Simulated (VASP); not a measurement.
# CeO (R-3m) in VASP: a series of runs, part 2 of 2

VASP 6.6.1.

### Step 5. Single point, PBE+U, collinear spin, antiferromagnetic start

INCAR reads:

```
SYSTEM = CeO
ALGO = Normal
EDIFF = 1E-6
ENCUT = 520
GGA = PE
ISIF = 2
ISMEAR = -1
ISPIN = 2
LASPH = .TRUE.
LCHARG = .FALSE.
LDAU = .TRUE.
LDAUJ = 0 0
LDAUL = 3 -1
LDAUPRINT = 1
LDAUTYPE = 2
LDAUU = 5 0
LMAXMIX = 6
LORBIT = 11
LREAL = .FALSE.
LWAVE = .FALSE.
MAGMOM = 1 -1 0 0
NBANDS = 30
NELM = 150
PREC = Accurate
SIGMA = 0.05
```

KPOINTS reads:

```
k-points
0
G
  7 11 12
  0 0 0
```

POSCAR reads:

```
CeO
1.0
    0.0000000000      1.4224239000      7.8607844000
   -2.4637104600      0.0000000000      0.0000000000
    0.0000000000     -1.4224239000      3.9303922000
Ce O
2 2
Direct
    0.5000000000      0.0000000000      0.5000000000
    0.0000000000      0.5000000000      0.5000000000
    0.0000000000      0.0000000000      0.0000000000
    0.5000000000      0.5000000000      0.0000000000
```

The run is started by

```console
$ cat potpaw_PBE.64/Ce/POTCAR potpaw_PBE.64/O/POTCAR > POTCAR
$ mpirun -np 1 vasp_std > vasp.out
```

It took 7.5 min on 1 thread of Intel Xeon 6975P-C (Granite Rapids), shared host; peak memory 0.59 GiB.

Results (log left out):

| Item | Value |
| --- | --- |
| Free energy | -13.1879 eV |
| Pressure | 161.7 GPa |
| Band gap on the k mesh | none (metal or under the smearing width) |
| Net moment | 0.00 μB per cell |
| Valence electrons inside the program's atomic spheres | Ce 11.48; O 5.03 |

Stress tensor (GPa, compression positive):
```
259.79   0.00   0.00
  0.00 253.73  -0.21
  0.00  -0.21 -28.42
```

Levels at points of the mesh, in eV from the Fermi level:
Spin up:
| k point | band 16 | band 17 | band 18 | band 19 | band 20 | band 21 |
| --- | --- | --- | --- | --- | --- | --- |
| (0.00, 0.00, 0.00) | -1.44 | -1.41 | -0.55 | -0.55 | 1.04 | 1.08 |
| (0.00, 0.00, 0.50) | -2.00 | -0.76 | -0.76 | 0.73 | 1.24 | 1.37 |
Spin down:
```tsv
k point	band 14	band 15	band 16	band 17	band 18	band 19	band 20	band 21	band 22	band 23
(0.00, 0.00, 0.00)	-2.95	-1.57	-1.44	-1.41	-0.55	-0.55	1.04	1.08	1.31	1.73
(0.00, 0.00, 0.50)	-3.88	-2.36	-2.00	-0.76	-0.76	0.73	1.24	1.37	1.61	1.67
```

Eigenvalues of the final occupation matrices:
```
    site  spin  trace                         eigenvalues
site 1 f     1   0.71  0.04 0.04 0.04 0.08 0.08 0.10 0.33
site 1 f     2   0.71  0.04 0.04 0.04 0.08 0.08 0.10 0.33
site 2 f     1   0.71  0.04 0.04 0.04 0.08 0.08 0.10 0.33
site 2 f     2   0.71  0.04 0.04 0.04 0.08 0.08 0.10 0.33
```

Caveat: the magnetic or orbital state may not be the lowest; the pressure on the cell as given is tens of GPa; spin-orbit coupling is left out, which moves the levels of the heavy elements. The state reached can hang on the start; a lower one may exist.

### Step 6. Single point, PBE+U, collinear spin, antiferromagnetic start

INCAR: that of step 5 with these lines changed.

```diff
@@ -15,3 +15,3 @@
 LDAUTYPE = 2
-LDAUU = 5 0
+LDAUU = 6 0
 LMAXMIX = 6
```

KPOINTS is that of step 5.

POSCAR is that of step 5.

Potentials or basis: VASP PAW PBE potentials, release 64 (Ce, O).

The run is started by

```console
$ cat potpaw_PBE.64/Ce/POTCAR potpaw_PBE.64/O/POTCAR > POTCAR
$ mpirun -np 1 vasp_std > vasp.out
```

Wall time 7.7 min (1 thread of Intel Xeon 6975P-C (Granite Rapids), shared host); peak memory 0.58 GiB.

Results (log left out):

| Quantity | Value |
| --- | --- |
| Free energy | -12.0654 eV |
| Pressure | 168.0 GPa |
| Band gap on the k mesh | none (metal or under the smearing width) |
| Net moment | 0.00 μB per cell |
| Valence electrons inside the program's atomic spheres | Ce 11.46; O 5.04 |

Stress tensor (GPa, compression positive):
```
268.25   0.00   0.00
  0.00 262.38  -0.26
  0.00  -0.26 -26.78
```

Levels at points of the mesh, in eV from the Fermi level:
Spin up:
| k point | band 14 | band 15 | band 16 | band 17 | band 18 | band 19 | band 20 | band 21 | band 22 | band 23 |
| --- | --- | --- | --- | --- | --- | --- | --- | --- | --- | --- |
| (0.00, 0.00, 0.00) | -3.00 | -1.69 | -1.50 | -1.39 | -0.52 | -0.52 | 0.89 | 1.29 | 1.52 | 1.63 |
| (0.00, 0.00, 0.50) | -4.03 | -2.43 | -2.01 | -0.78 | -0.78 | 0.95 | 1.44 | 1.45 | 1.46 | 1.87 |
Spin down:
```
           k point  band 15  band 16  band 17  band 18  band 19  band 20  band 21  band 22
(0.00, 0.00, 0.00)    -1.69    -1.50    -1.39    -0.52    -0.52     0.89     1.29     1.52
(0.00, 0.00, 0.50)    -2.43    -2.01    -0.78    -0.78     0.95     1.44     1.45     1.46
```

Eigenvalues of the final occupation matrices:
```tsv
site	spin	trace	eigenvalues
site 1 f	1	0.69	0.03 0.03 0.03 0.08 0.08 0.09 0.34
site 1 f	2	0.69	0.03 0.03 0.03 0.08 0.08 0.09 0.34
site 2 f	1	0.69	0.03 0.03 0.03 0.08 0.08 0.09 0.34
site 2 f	2	0.69	0.03 0.03 0.03 0.08 0.08 0.09 0.34
```

Caveat: the magnetic or orbital state may not be the lowest; the pressure on the cell as given is tens of GPa; spin-orbit coupling is left out, which moves the levels of the heavy elements.

### Step 7. Single point, PBE+U, collinear spin, antiferromagnetic start

INCAR: that of step 6 with these lines changed.

```diff
@@ -15,3 +15,3 @@
 LDAUTYPE = 2
-LDAUU = 6 0
+LDAUU = 8 0
 LMAXMIX = 6
```

KPOINTS is that of step 6.

POSCAR is that of step 6.

The run is started by

```console
$ cat potpaw_PBE.64/Ce/POTCAR potpaw_PBE.64/O/POTCAR > POTCAR
$ mpirun -np 1 vasp_std > vasp.out
```

Wall time 10 min (1 thread of Intel Xeon 6975P-C (Granite Rapids), shared host); peak memory 0.59 GiB.

It converged, with:

```
Free energy                                           : -9.9633 eV
Pressure                                              : 179.9 GPa
Band gap on the k mesh                                : none (metal or under the smearing width)
Net moment                                            : 0.00 μB per cell
Valence electrons inside the program's atomic spheres : Ce 11.41; O 5.05
```

Stress tensor (GPa, compression positive):
```
284.17   0.00   0.00
  0.00 278.66  -0.36
  0.00  -0.36 -23.12
```

Levels at points of the mesh, in eV from the Fermi level:
Spin up:
| k point | band 14 | band 15 | band 16 | band 17 | band 18 | band 19 | band 20 | band 21 | band 22 | band 23 |
| --- | --- | --- | --- | --- | --- | --- | --- | --- | --- | --- |
| (0.00, 0.00, 0.00) | -3.08 | -1.92 | -1.59 | -1.33 | -0.43 | -0.43 | 0.61 | 1.42 | 1.79 | 2.00 |
| (0.00, 0.00, 0.50) | -4.30 | -2.53 | -2.02 | -0.80 | -0.80 | 1.17 | 1.34 | 1.49 | 1.93 | 2.19 |
Spin down:
```tsv
k point	band 16	band 17	band 18	band 19	band 20	band 21
(0.00, 0.00, 0.00)	-1.59	-1.33	-0.43	-0.43	0.61	1.42
(0.00, 0.00, 0.50)	-2.02	-0.80	-0.80	1.17	1.34	1.49
```

Eigenvalues of the final occupation matrices:
```tsv
site	spin	trace	eigenvalues
site 1 f	1	0.63	0.03 0.03 0.03 0.07 0.07 0.08 0.34
site 1 f	2	0.64	0.03 0.03 0.03 0.07 0.07 0.08 0.34
site 2 f	1	0.64	0.03 0.03 0.03 0.07 0.07 0.08 0.34
site 2 f	2	0.63	0.03 0.03 0.03 0.07 0.07 0.08 0.34
```

Caveat: the magnetic or orbital state may not be the lowest; the pressure on the cell as given is tens of GPa; spin-orbit coupling is left out, which moves the levels of the heavy elements. The state reached can hang on the start; a lower one may exist.

### Step 8. Summary

| U | gap on the mesh (eV) | pressure (GPa) | moment (μB) |
| --- | --- | --- | --- |
| Ce f U = 2 eV | none | 143.0 | 0.00 |
| Ce f U = 3 eV | none | 149.2 | 0.00 |
| Ce f U = 4 eV | none | 155.5 | 0.00 |
| Ce f U = 5 eV | none | 161.7 | 0.00 |
| Ce f U = 6 eV | none | 168.0 | 0.00 |
| Ce f U = 8 eV | none | 179.9 | 0.00 |

Alike in all rows: task single point; level PBE+U; potentials or basis VASP PAW PBE potentials, release 64 (Ce, O); spin collinear, antiferromagnetic start; cell as given; k mesh 7 × 11 × 12; cutoff (eV) 520; smearing fermi-dirac 0.05 eV.

Every run on the cell as given and a fine mesh finds a metal.

Caveats: the magnetic or orbital state may not be the lowest; the pressure on the cell as given is tens of GPa; spin-orbit coupling is left out, which moves the levels of the heavy elements.

Absolute energies hang on the potentials; compare differences alone.
